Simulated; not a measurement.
All numbers below come from DFT PBE, scalar-relativistic, plane waves, PAW. Settings: cutoff 420 eV, Γ-centred meshes spaced at most about 0.3 Å⁻¹, and about 0.25 Å⁻¹ or finer for metals (2π included), Gaussian smearing. No spin polarisation.

These are static total energies at zero pressure.

Two forms of TiOsC4N4 were relaxed alike.

1.

```yaml
crystal:
  lattice:
    - [7.43669, 0.00000, 0.00000]
    - [0.00000, 7.43669, 0.00000]
    - [0.00000, 0.00000, 2.95712]
  atoms:
    - { symbol: Ti, position: [0.00000, 0.00000, 0.00000] }
    - { symbol: Os, position: [0.50000, 0.50000, 0.00000] }
    - { symbol: C, position: [0.20246, 0.79754, 0.00000] }
    - { symbol: C, position: [0.79754, 0.20246, 0.00000] }
    - { symbol: C, position: [0.20246, 0.20246, 0.00000] }
    - { symbol: C, position: [0.79754, 0.79754, 0.00000] }
    - { symbol: N, position: [0.31461, 0.68539, 0.00000] }
    - { symbol: N, position: [0.68539, 0.31461, 0.00000] }
    - { symbol: N, position: [0.31461, 0.31461, 0.00000] }
    - { symbol: N, position: [0.68539, 0.68539, 0.00000] }
```

2.

```yaml
crystal:
  lattice:
    - [5.81691, 0.00000, 0.00000]
    - [0.00000, 5.81691, 0.00000]
    - [0.00000, 0.00000, 5.81691]
  atoms:
    - { symbol: Ti, position: [0.50000, 0.50000, 0.50000] }
    - { symbol: Os, position: [0.00000, 0.00000, 0.00000] }
    - { symbol: C, position: [0.18947, 0.18947, 0.18947] }
    - { symbol: C, position: [0.18947, 0.81053, 0.81053] }
    - { symbol: C, position: [0.81053, 0.18947, 0.81053] }
    - { symbol: C, position: [0.81053, 0.81053, 0.18947] }
    - { symbol: N, position: [0.30910, 0.30910, 0.30910] }
    - { symbol: N, position: [0.30910, 0.69090, 0.69090] }
    - { symbol: N, position: [0.69090, 0.30910, 0.69090] }
    - { symbol: N, position: [0.69090, 0.69090, 0.30910] }
```

Question: Which would you expect to be lower, and how large is the difference?

Answer: Cell 2 is lower, by 231 meV/atom. Cell 1 has space group P4/mmm (No. 123), 16.4 Å³/atom and no gap on its mesh; cell 2 has space group P-43m (No. 215), 19.7 Å³/atom and no gap. The shortest distance is 1.18 Å (C–N) in cell 1 and 1.21 Å (C–N) in cell 2. The lower one is the more open, so pressure narrows the difference. Even the lower one lies +0.21 eV/atom against the reference forms of the elements (uncorrected), so neither is stable at this level. In cell 1, Ti is surrounded by 4 C at 2.13 Å; Os has 4 N at 1.95 Å; around C lie 1 N at 1.18 Å and 1 Ti at 2.13 Å; N is surrounded by 1 C at 1.18 Å and 1 Os at 1.95 Å. In cell 2, Ti has 4 N at 1.92 Å; Os has 4 C at 1.91 Å; C has 1 N at 1.21 Å and 1 Os at 1.91 Å; N is surrounded by 1 C at 1.21 Å and 1 Ti at 1.92 Å. Both come from invented guesses.

These runs have no spin–orbit coupling, which can matter for Os. Cells relaxed within their symmetry can be saddle points.
